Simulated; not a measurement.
The cell is a 5-atom cell of CaTiO3 built on the cubic perovskite structure (relaxed group Pm-3m); cell and atoms were relaxed with r2SCAN. Space group Pm-3m (No. 221), cubic; conventional cell a = 3.852 Å, 11.43 Å³ an atom. Ca has 12 O at 2.72 Å; Ti has 6 O at 1.93 Å; O has 2 Ti at 1.93 Å and 4 Ca at 2.72 Å.

```yaml
crystal:
  lattice:
    - [3.85202, 0.00000, 0.00000]
    - [0.00000, 3.85202, 0.00000]
    - [0.00000, 0.00000, 3.85202]
  atoms:
    - { symbol: Ca, position: [0.00000, 0.00000, 0.00000] }
    - { symbol: Ti, position: [0.50000, 0.50000, 0.50000] }
    - { symbol: O, position: [0.50000, 0.00000, 0.50000] }
    - { symbol: O, position: [0.50000, 0.50000, 0.00000] }
    - { symbol: O, position: [0.00000, 0.50000, 0.50000] }
```

The questions ask for values computed with an electronic-structure code on this geometry. Values at 0 K without nuclear motion; spin polarisation is off, and the phase may be a hypothetical one.

Given (6×6×6 mesh): The PBE gap is indirect, 1.93 eV (R to Γ), below the direct gap of 2.38 eV at Γ.

Question: Estimate the gap with r2SCAN on 6×6×6.

Answer: The r2SCAN gap is indirect, 2.32 eV (R to Γ), below the direct gap of 2.80 eV at Γ. The gap differs by +0.39 eV from PBE's.

Question: How does the gap change from PBE to HSE06 (4×4×4)?

Answer: The HSE06 gap is indirect, 3.39 eV (R to Γ), below the direct gap of 3.90 eV at Γ. The gap differs by +1.46 eV from PBE's.

Question: Estimate the gap with PBE0 on 4×4×4.

Answer: PBE0 gives an indirect gap of 4.14 eV, from R to Γ; the least direct gap is 4.64 eV at Γ. The gap differs by +2.21 eV from PBE's.

Question: What do these levels agree on?

Answer: r2SCAN covers 27 % of the step from PBE to HSE06. Among these functionals the gap stays indirect.

The meshes of the hybrids are coarse, so their gaps aren't converged to the digits shown.

Wall-clock times with 5 atoms in the input: PBE band structure, 1.5 s on 2 threads; r2SCAN single point, 2.1 s on 2 threads; PBE relaxation, 4.8 s on 2 threads; r2SCAN relaxation, 5.3 s on 2 threads; PBE0 single point, 12 s on one NVIDIA H100 GPU, with 2 threads; HSE06 single point, 15 s on one NVIDIA H100 GPU, with 2 threads. They ran on 2 threads of AMD EPYC 7R13 (Zen 3), plus one NVIDIA H100 GPU for 2 of the runs. Each time covers all that its run computed. The hosts were shared with other jobs. The program was a development build.
